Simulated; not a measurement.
## Be, dhcp: geometry optimisation

Computed with DFT, BLYP, plane waves (420 eV) with PAW, scalar-relativistic. The PAW files were generated under PBE, with cores re-solved for the functional.

k-point mesh 16×16×5, Fermi-Dirac smearing 0.1 eV, no spin polarisation. Cell and atoms relax.

Starting structure:

```
Be
1.0
     2.25541    0.00000    0.00000
    -1.12771    1.95324    0.00000
     0.00000    0.00000    7.36617
Be
4
Cartesian
  0.0000 0.0000 0.0000
  0.0000 0.0000 3.6831
  0.0000 1.3022 1.8415
  1.1277 0.6511 5.5246
```

Question: The pressure at the start is -3.0 GPa. By how much does the volume change?

Answer: From 8.11 to 7.92 Å³ per atom, -2.4 %. The final cell has a = 2.259 Å, c = 7.166 Å (c/a = 3.171).

Question: How much energy does the relaxation gain?

Answer: 6.8 meV per atom.

The BLYP relaxation behind this (4 atoms in its input) took 4 s on 2 threads (processor not recorded). The program was a development build.
